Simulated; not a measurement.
**Two states of FeCuSeF**

```
F Cu Fe Se
1.0
     3.73982   -0.06560    0.01066
    -0.06560    3.68797    0.05518
     0.02315    0.11984    8.09096
F Cu Fe Se
2 2 2 2
Direct
  0.76384 0.15860 0.01190
  0.29474 0.78359 0.00251
  0.70889 0.25674 0.47612
  0.25000 0.66232 0.48071
  0.18554 0.22150 0.13850
  0.78175 0.71151 0.84212
  0.26130 0.24272 0.66946
  0.72514 0.69801 0.31258
```

Method: PBE, with U_eff = 4.81 eV on Cu d, U_eff = 4.42 eV on Fe d (all-electron-ortho-atomic projectors); PAW, plane waves to 420 eV, 5×5×3 (shifted by 0, 0.5, 0 steps) mesh, fermi-dirac occupations (width 0.021 eV), atoms fixed.

State A: Fe5 up, Fe6 up (collinear spin). State B: Fe5 up, Fe6 down (collinear spin).

Question: Compare the two self-consistent states.

Answer: State B is lower by 3.5 meV an atom at zero smearing.

| state | free energy (meV/atom) | largest moment in a small sphere (μB) | net moment (μB/cell) | gap on mesh (eV) | pressure (GPa) | largest force (eV/Å) |
| --- | --- | --- | --- | --- | --- | --- |
| A | 3.5 | 3.47 | 8.00 | 0.54 | 19.1 | 5.45 |
| B | 0.0 | 3.46 | 0.00 | 0.77 | 18.9 | 5.44 |

Origin: a cell with some sites substituted, so it need not be a known compound. Caveats: an odd or shifted mesh can miss the band edges, so this level's true gap may be smaller; atoms or cell far from equilibrium; gaps of Fe, Co and Ni magnets come out low on these datasets.

Of two timed runs behind this (inputs of 8 atoms), the shorter took 4.9 min of wall time and the longer 5.9 min, on one thread (processor not recorded). The program was a development build.
